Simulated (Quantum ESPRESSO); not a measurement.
# GaN, zinc blende or diamond type, strained in the (001) plane, stepped through biaxial strain in the plane, part 3 of 5

What law, if any, do the results for GaN, zinc blende or diamond type, strained in the (001) plane follow against biaxial strain in the plane?

Quantum ESPRESSO 7.5; plane-wave DFT, PBE, GBRV ultrasoft pseudopotentials.

So far. Step 2 (Variable-cell relaxation of the reference):  The last row is no step: it is a fresh SCF in the final cell with a new plane-wave basis, +0 meV from the row before. Step 3 (Relaxing cell and ions, -4 %):  The last row is no step: it is a fresh SCF in the final cell with a new plane-wave basis, -6 meV from the row before.

**5. Complex band structure, -4 %**

Level of this step: complex band structure by pwcond; plane-wave DFT, PBE, GBRV ultrasoft pseudopotentials (Quantum ESPRESSO).

pwcond with ikind = 0 solves for the decaying states at each energy.

File m0.cbs.in:

```
&inputcond
  outdir = './out'
  prefixl = 'm0.scf'
  band_file = 'm0.cbs'
  ikind = 0
  ewind = 4.0
  epsproj = 1e-05
  nz1 = 7
  energy0 = 4.5
  denergy = -0.1
/
3
  0.00000000 0.00000000 1.00000000
  0.50000000 0.00000000 1.00000000
  0.50000000 0.50000000 1.00000000
56
```

Run with:

```console
> OMP_NUM_THREADS=1 mpirun -n 4 pwcond.x -in m0.cbs.in > m0.cbs.out
```

Log:

```text
[banner, memory and clock lines left out]
Program PWCOND v.7.5 starts

          URL

     ./out/m0.scf.save/

     IMPORTANT: XC functional enforced from input :
     Exchange-correlation= PBE
                           (   1   4   3   4   0   0   0)
     Any further DFT definition will be discarded
     Please, verify this is what you really want

     Check: negative core charge=   -0.000002
     Reading collected, re-writing distributed wavefunctions

===== INPUT FILE containing the left lead =====

     GEOMETRY:

     lattice parameter (alat)  =       5.8351  a.u.
     the volume                =     304.0919 (a.u.)^3
     the cross section         =      34.0484 (a.u.)^2
     l of the unit cell        =       1.5306 (alat)
     number of atoms/cell      =            4
     number of atomic types    =            2

     crystal axes: (cart. coord. in units of alat)
               a(1) = (  1.0000  0.0000  0.0000 )
               a(2) = (  0.0000  1.0000  0.0000 )
               a(3) = (  0.0000  0.0000  1.5306 )

   Cartesian axes

     site n.     atom                  positions (alat units)
          1        Ga     tau(  1)=(  0.0000  0.0000  1.5306  )
          2        N      tau(  2)=(  0.5000  0.0000  0.3826  )
          3        Ga     tau(  3)=(  0.5000  0.5000  0.7653  )
          4        N      tau(  4)=(  0.0000  0.5000  1.1479  )

     nr1s                      =           24
     nr2s                      =           24
     nr3s                      =           36
     nr1sx                     =           24
     nr2sx                     =           24
     nr3sx                     =           36
     nr1                       =           27
     nr2                       =           27
     nr3                       =           45
     nr1x                      =           27
     nr2x                      =           27
     nr3x                      =           45

 _______________________________
  Radii of nonlocal spheres:

     type       ibeta     ang. mom.          radius (alat units)
       Ga         1         0                    0.3122
       Ga         2         0                    0.3122
       Ga         3         1                    0.3122
       Ga         4         1                    0.3122
       Ga         5         2                    0.3122
       Ga         6         2                    0.3122
       N          1         0                    0.2071
       N          2         0                    0.2071
       N          3         1                    0.2071
       N          4         1                    0.2071
----- General information -----

----- Complex band structure calculation -----

     nrx                       =           24
     nry                       =           24
     nz1                       =            7

     energy0               =         4.5E+00
     denergy               =        -1.0E-01
     nenergy               =         56
     ecut2d                =         4.0E+01
     ewind                 =         4.0E+00
     epsproj               =         1.0E-05

     number of k_|| points=    3
                       cryst. coord.
        k(    1) = (   0.0000000   0.0000000), wk =   0.3333333
        k(    2) = (   0.5000000   0.0000000), wk =   0.3333333
        k(    3) = (   0.5000000   0.5000000), wk =   0.3333333
----- Information about left lead -----

     nocros                   =           18
     noins                    =           34
     norb                     =           70
     norbf                    =           70
     nrz                      =           36

      iorb      type   ibeta   ang. mom.   m       position (alat)
        1        1       1        0        1   taunew(   1)=(  0.0000  0.0000  0.0000)
        2        1       2        0        1   taunew(   2)=(  0.0000  0.0000  0.0000)
        3        1       3        1        1   taunew(   3)=(  0.0000  0.0000  0.0000)
        4        1       3        1        2   taunew(   4)=(  0.0000  0.0000  0.0000)
        5        1       3        1        3   taunew(   5)=(  0.0000  0.0000  0.0000)
        6        1       4        1        1   taunew(   6)=(  0.0000  0.0000  0.0000)
        7        1       4        1        2   taunew(   7)=(  0.0000  0.0000  0.0000)
        8        1       4        1        3   taunew(   8)=(  0.0000  0.0000  0.0000)
        9        1       5        2        1   taunew(   9)=(  0.0000  0.0000  0.0000)
       10        1       5        2        2   taunew(  10)=(  0.0000  0.0000  0.0000)
       11        1       5        2        3   taunew(  11)=(  0.0000  0.0000  0.0000)
       12        1       5        2        4   taunew(  12)=(  0.0000  0.0000  0.0000)
       13        1       5        2        5   taunew(  13)=(  0.0000  0.0000  0.0000)
       14        1       6        2        1   taunew(  14)=(  0.0000  0.0000  0.0000)
       15        1       6        2        2   taunew(  15)=(  0.0000  0.0000  0.0000)
       16        1       6        2        3   taunew(  16)=(  0.0000  0.0000  0.0000)
       17        1       6        2        4   taunew(  17)=(  0.0000  0.0000  0.0000)
       18        1       6        2        5   taunew(  18)=(  0.0000  0.0000  0.0000)
       19        2       1        0        1   taunew(  19)=(  0.5000  0.0000  0.3826)
       20        2       2        0        1   taunew(  20)=(  0.5000  0.0000  0.3826)
       21        2       3        1        1   taunew(  21)=(  0.5000  0.0000  0.3826)
       22        2       3        1        2   taunew(  22)=(  0.5000  0.0000  0.3826)
       23        2       3        1        3   taunew(  23)=(  0.5000  0.0000  0.3826)
       24        2       4        1        1   taunew(  24)=(  0.5000  0.0000  0.3826)
       25        2       4        1        2   taunew(  25)=(  0.5000  0.0000  0.3826)
       26        2       4        1        3   taunew(  26)=(  0.5000  0.0000  0.3826)
       27        1       1        0        1   taunew(  27)=(  0.5000  0.5000  0.7653)
       28        1       2        0        1   taunew(  28)=(  0.5000  0.5000  0.7653)
       29        1       3        1        1   taunew(  29)=(  0.5000  0.5000  0.7653)
       30        1       3        1        2   taunew(  30)=(  0.5000  0.5000  0.7653)
       31        1       3        1        3   taunew(  31)=(  0.5000  0.5000  0.7653)
       32        1       4        1        1   taunew(  32)=(  0.5000  0.5000  0.7653)
       33        1       4        1        2   taunew(  33)=(  0.5000  0.5000  0.7653)
       34        1       4        1        3   taunew(  34)=(  0.5000  0.5000  0.7653)
       35        1       5        2        1   taunew(  35)=(  0.5000  0.5000  0.7653)
[...]
39        1       5        2        5   taunew(  39)=(  0.5000  0.5000  0.7653)
       40        1       6        2        1   taunew(  40)=(  0.5000  0.5000  0.7653)
       41        1       6        2        2   taunew(  41)=(  0.5000  0.5000  0.7653)
       42        1       6        2        3   taunew(  42)=(  0.5000  0.5000  0.7653)
       43        1       6        2        4   taunew(  43)=(  0.5000  0.5000  0.7653)
       44        1       6        2        5   taunew(  44)=(  0.5000  0.5000  0.7653)
       45        2       1        0        1   taunew(  45)=(  0.0000  0.5000  1.1479)
       46        2       2        0        1   taunew(  46)=(  0.0000  0.5000  1.1479)
       47        2       3        1        1   taunew(  47)=(  0.0000  0.5000  1.1479)
       48        2       3        1        2   taunew(  48)=(  0.0000  0.5000  1.1479)
       49        2       3        1        3   taunew(  49)=(  0.0000  0.5000  1.1479)
       50        2       4        1        1   taunew(  50)=(  0.0000  0.5000  1.1479)
       51        2       4        1        2   taunew(  51)=(  0.0000  0.5000  1.1479)
       52        2       4        1        3   taunew(  52)=(  0.0000  0.5000  1.1479)
       53        1       1        0        1   taunew(  53)=(  0.0000  0.0000  1.5306)
       54        1       2        0        1   taunew(  54)=(  0.0000  0.0000  1.5306)
       55        1       3        1        1   taunew(  55)=(  0.0000  0.0000  1.5306)
       56        1       3        1        2   taunew(  56)=(  0.0000  0.0000  1.5306)
       57        1       3        1        3   taunew(  57)=(  0.0000  0.0000  1.5306)
       58        1       4        1        1   taunew(  58)=(  0.0000  0.0000  1.5306)
       59        1       4        1        2   taunew(  59)=(  0.0000  0.0000  1.5306)
       60        1       4        1        3   taunew(  60)=(  0.0000  0.0000  1.5306)
       61        1       5        2        1   taunew(  61)=(  0.0000  0.0000  1.5306)
       62        1       5        2        2   taunew(  62)=(  0.0000  0.0000  1.5306)
       63        1       5        2        3   taunew(  63)=(  0.0000  0.0000  1.5306)
       64        1       5        2        4   taunew(  64)=(  0.0000  0.0000  1.5306)
       65        1       5        2        5   taunew(  65)=(  0.0000  0.0000  1.5306)
       66        1       6        2        1   taunew(  66)=(  0.0000  0.0000  1.5306)
       67        1       6        2        2   taunew(  67)=(  0.0000  0.0000  1.5306)
       68        1       6        2        3   taunew(  68)=(  0.0000  0.0000  1.5306)
       69        1       6        2        4   taunew(  69)=(  0.0000  0.0000  1.5306)
       70        1       6        2        5   taunew(  70)=(  0.0000  0.0000  1.5306)
    k slab    z(k)  z(k+1)     crossing(iorb=1,norb)
    1   0.0000 0.0425 0.0425   1111111111111111110000000000000000000000000000000000000000000000000000
    2   0.0425 0.0850 0.0425   1111111111111111110000000000000000000000000000000000000000000000000000
    3   0.0850 0.1275 0.0425   1111111111111111110000000000000000000000000000000000000000000000000000
    4   0.1275 0.1701 0.0425   1111111111111111110000000000000000000000000000000000000000000000000000
    5   0.1701 0.2126 0.0425   1111111111111111111111111100000000000000000000000000000000000000000000
    6   0.2126 0.2551 0.0425   1111111111111111111111111100000000000000000000000000000000000000000000
    7   0.2551 0.2976 0.0425   1111111111111111111111111100000000000000000000000000000000000000000000
    8   0.2976 0.3401 0.0425   1111111111111111111111111100000000000000000000000000000000000000000000
    9   0.3401 0.3826 0.0425   0000000000000000001111111100000000000000000000000000000000000000000000
   10   0.3826 0.4252 0.0425   0000000000000000001111111100000000000000000000000000000000000000000000
   11   0.4252 0.4677 0.0425   0000000000000000001111111111111111111111111100000000000000000000000000
   12   0.4677 0.5102 0.0425   0000000000000000001111111111111111111111111100000000000000000000000000
   13   0.5102 0.5527 0.0425   0000000000000000001111111111111111111111111100000000000000000000000000
   14   0.5527 0.5952 0.0425   0000000000000000001111111111111111111111111100000000000000000000000000
   15   0.5952 0.6377 0.0425   0000000000000000000000000011111111111111111100000000000000000000000000
   16   0.6377 0.6803 0.0425   0000000000000000000000000011111111111111111100000000000000000000000000
   17   0.6803 0.7228 0.0425   0000000000000000000000000011111111111111111100000000000000000000000000
   18   0.7228 0.7653 0.0425   0000000000000000000000000011111111111111111100000000000000000000000000
   19   0.7653 0.8078 0.0425   0000000000000000000000000011111111111111111100000000000000000000000000
   20   0.8078 0.8503 0.0425   0000000000000000000000000011111111111111111100000000000000000000000000
   21   0.8503 0.8928 0.0425   0000000000000000000000000011111111111111111100000000000000000000000000
   22   0.8928 0.9354 0.0425   0000000000000000000000000011111111111111111100000000000000000000000000
   23   0.9354 0.9779 0.0425   0000000000000000000000000011111111111111111111111111000000000000000000
   24   0.9779 1.0204 0.0425   0000000000000000000000000011111111111111111111111111000000000000000000
   25   1.0204 1.0629 0.0425   0000000000000000000000000011111111111111111111111111000000000000000000
   26   1.0629 1.1054 0.0425   0000000000000000000000000011111111111111111111111111000000000000000000
   27   1.1054 1.1479 0.0425   0000000000000000000000000000000000000000000011111111000000000000000000
   28   1.1479 1.1905 0.0425   0000000000000000000000000000000000000000000011111111000000000000000000
   29   1.1905 1.2330 0.0425   0000000000000000000000000000000000000000000011111111111111111111111111
   30   1.2330 1.2755 0.0425   0000000000000000000000000000000000000000000011111111111111111111111111
   31   1.2755 1.3180 0.0425   0000000000000000000000000000000000000000000011111111111111111111111111
   32   1.3180 1.3605 0.0425   0000000000000000000000000000000000000000000011111111111111111111111111
   33   1.3605 1.4030 0.0425   0000000000000000000000000000000000000000000000000000111111111111111111
   34   1.4030 1.4456 0.0425   0000000000000000000000000000000000000000000000000000111111111111111111
   35   1.4456 1.4881 0.0425   0000000000000000000000000000000000000000000000000000111111111111111111
   36   1.4881 1.5306 0.0425   0000000000000000000000000000000000000000000000000000111111111111111111
 ngper, shell number =          109          18
 ngper, n2d =          109          95
---  E-Ef =    4.5000000  k =    0.0000000   0.0000000
---  ie =          1  ik =          1
 Nchannels of the left tip =            0
 Right moving states:
   k1(2pi/a)   k2(2pi/a)   E-Ef (eV)
 Left moving states:
   k1(2pi/a)   k2(2pi/a)   E-Ef (eV)

---  E-Ef =    4.4000000  k =    0.0000000   0.0000000
---  ie =          2  ik =          1
 Nchannels of the left tip =            2
 Right moving states:
   k1(2pi/a)   k2(2pi/a)   E-Ef (eV)
   0.3974608   0.0000000   4.4000000
  -0.4983125   0.0000000   4.4000000
 Left moving states:
   k1(2pi/a)   k2(2pi/a)   E-Ef (eV)
  -0.3974664  -0.0000000   4.4000000
   0.4983176  -0.0000000   4.4000000
[... further energies and points left out ...]
---  E-Ef =   -0.9000000  k =    0.5000000   0.5000000
---  ie =         55  ik =          3
 Nchannels of the left tip =            0
 Right moving states:
   k1(2pi/a)   k2(2pi/a)   E-Ef (eV)
 Left moving states:
   k1(2pi/a)   k2(2pi/a)   E-Ef (eV)

---  E-Ef =   -1.0000000  k =    0.5000000   0.5000000
---  ie =         56  ik =          3
 Nchannels of the left tip =            0
 Right moving states:
   k1(2pi/a)   k2(2pi/a)   E-Ef (eV)
 Left moving states:
   k1(2pi/a)   k2(2pi/a)   E-Ef (eV)

Note: The following floating-point exceptions are signalling: IEEE_UNDERFLOW_FLAG IEEE_DENORMAL
Note: The following floating-point exceptions are signalling: IEEE_UNDERFLOW_FLAG IEEE_DENORMAL
Note: The following floating-point exceptions are signalling: IEEE_UNDERFLOW_FLAG IEEE_DENORMAL
Note: The following floating-point exceptions are signalling: IEEE_UNDERFLOW_FLAG IEEE_DENORMAL
```

The job ended after 1.8 min (4 MPI ranks of Intel Xeon at 2.70GHz, shared host; peak memory 0.26 GiB).

K across = (0, 0) in the cell's reciprocal vectors; values within 0.0025 1/Å of each other count once, columns are sorted by size at each energy, a dash where no further value was kept. Im kz of the slowest decaying states against energy, zero at the highest filled level of the SCF mesh:

```csv
energy (eV),decay 1 (Å⁻¹),decay 2 (Å⁻¹),decay 3 (Å⁻¹)
-1.00,1.04,1.79,1.90
-0.80,1.01,1.79,1.89
-0.60,0.982,1.78,1.88
-0.40,0.037,0.955,1.78
-0.20,0.097,0.927,1.77
-0.10,0.113,0.913,1.77
0.00,0.125,0.899,1.76
0.10,0.134,0.147,0.886
0.30,0.147,0.252,0.858
0.50,0.154,0.319,0.83
0.70,0.154,0.371,0.802
0.90,0.149,0.412,0.773
1.10,0.138,0.447,0.744
1.30,0.118,0.477,0.713
1.50,0.085,0.503,0.682
1.70,0.525,0.65,1.71
1.80,0.535,0.634,1.71
2.00,0.554,0.599,1.59
2.20,0.563,0.57,1.52
2.40,0.524,0.585,1.47
2.60,0.482,0.598,1.43
2.80,0.435,0.609,1.39
3.00,0.382,0.619,1.35
3.20,0.318,0.627,1.31
3.40,0.235,0.635,1.28
3.60,0.082,0.641,1.24
3.70,0.644,1.22,1.64
3.90,0.648,1.19,1.63
4.10,0.652,1.15,1.62
4.30,0.655,1.12,1.61
4.50,0.075,0.656,1.08
```

K across = (1/2, 0) in the cell's reciprocal vectors; values within 0.0025 1/Å of each other count once, columns are sorted by size at each energy, a dash where no further value was kept. Table of Im kz of the slowest decaying states by energy, zero at the highest filled level of the SCF mesh:

```csv
energy (eV),decay 1 (Å⁻¹),decay 2 (Å⁻¹),decay 3 (Å⁻¹)
-1.00,0.187,0.639,1.75
-0.80,0.188,0.208,0.22
-0.60,0.247,0.67,1.67
-0.40,0.269,0.793,1.64
-0.20,0.287,0.862,1.60
-0.10,0.295,0.887,1.59
0.00,0.302,0.908,1.57
0.10,0.309,0.926,1.56
0.30,0.32,0.954,1.52
0.50,0.33,0.976,1.50
0.70,0.338,0.993,1.47
0.90,0.344,1.01,1.44
1.10,0.348,1.02,1.41
1.30,0.351,1.02,1.38
1.50,0.352,1.03,1.35
1.70,0.351,1.03,1.33
1.80,0.35,1.03,1.31
2.00,0.348,1.03,1.29
2.20,0.343,1.04,1.26
2.40,0.337,1.03,1.23
2.60,0.329,1.03,1.21
2.80,0.319,1.03,1.18
3.00,0.307,1.03,1.15
3.20,0.292,1.02,1.12
3.40,0.274,1.02,1.10
3.60,0.252,1.01,1.07
3.70,0.239,1.01,1.06
3.90,0.209,1.00,1.03
4.10,0.169,0.995,1.00
4.30,0.11,0.972,0.988
4.50,0.944,0.979,2.19
```

K across = (1/2, 1/2) in the cell's reciprocal vectors; values within 0.0025 1/Å of each other count once, columns are sorted by size at each energy, a dash where no further value was kept. Im kz of the slowest decaying states against energy, zero at the highest filled level of the SCF mesh:

```csv
energy (eV),decay 1 (Å⁻¹),decay 2 (Å⁻¹),decay 3 (Å⁻¹)
-1.00,0.409,0.507,-
-0.90,0.411,0.513,2.23
-0.70,0.413,0.522,2.23
-0.60,0.414,0.526,2.23
-0.40,0.413,0.534,2.22
-0.30,0.412,0.536,2.22
-0.10,0.41,0.542,2.22
0.00,0.408,0.544,2.21
0.20,0.403,0.547,2.21
0.30,0.4,0.548,2.21
0.50,0.392,0.55,2.20
0.60,0.388,0.551,2.20
0.80,0.379,0.551,2.20
0.90,0.374,0.551,2.19
1.10,0.362,0.55,2.19
1.20,0.356,0.549,2.19
1.40,0.341,0.547,2.18
1.50,0.334,0.545,2.18
1.70,0.316,0.542,2.17
1.80,0.307,0.539,2.17
2.00,0.285,0.535,2.17
2.10,0.274,0.532,2.17
2.30,0.247,0.526,2.16
2.40,0.232,0.523,2.16
2.60,0.197,0.516,2.15
2.70,0.176,0.512,2.15
2.90,0.122,0.503,2.14
3.00,0.08,0.499,2.14
3.20,0.489,2.13,2.42
3.30,0.484,2.13,2.41
3.50,0.472,2.13,2.41
3.60,0.466,2.12,2.40
3.80,0.453,2.12,2.40
3.90,0.446,2.12,2.40
4.10,0.431,2.11,2.39
4.20,0.423,2.11,2.39
4.40,0.406,2.10,2.38
4.50,0.397,2.10,2.38
```

[end of part 3 of 5]

[Logs are printed without paths, hosts, clocks, repeated set-up lines and the standing remarks that a program may print on its own settings, such as how far it seeks lower states.]

[Hosts, paths, dates, database ids (printed as entryN), source tags and the programs' standing remarks are cut or masked in the printed files.]

[Maps of the electrostatic potential energy from the unnamed code leave out the sawtooth potential of an applied field or a dipole correction, so their vacuum need not be flat; planar profiles and work functions include it.]
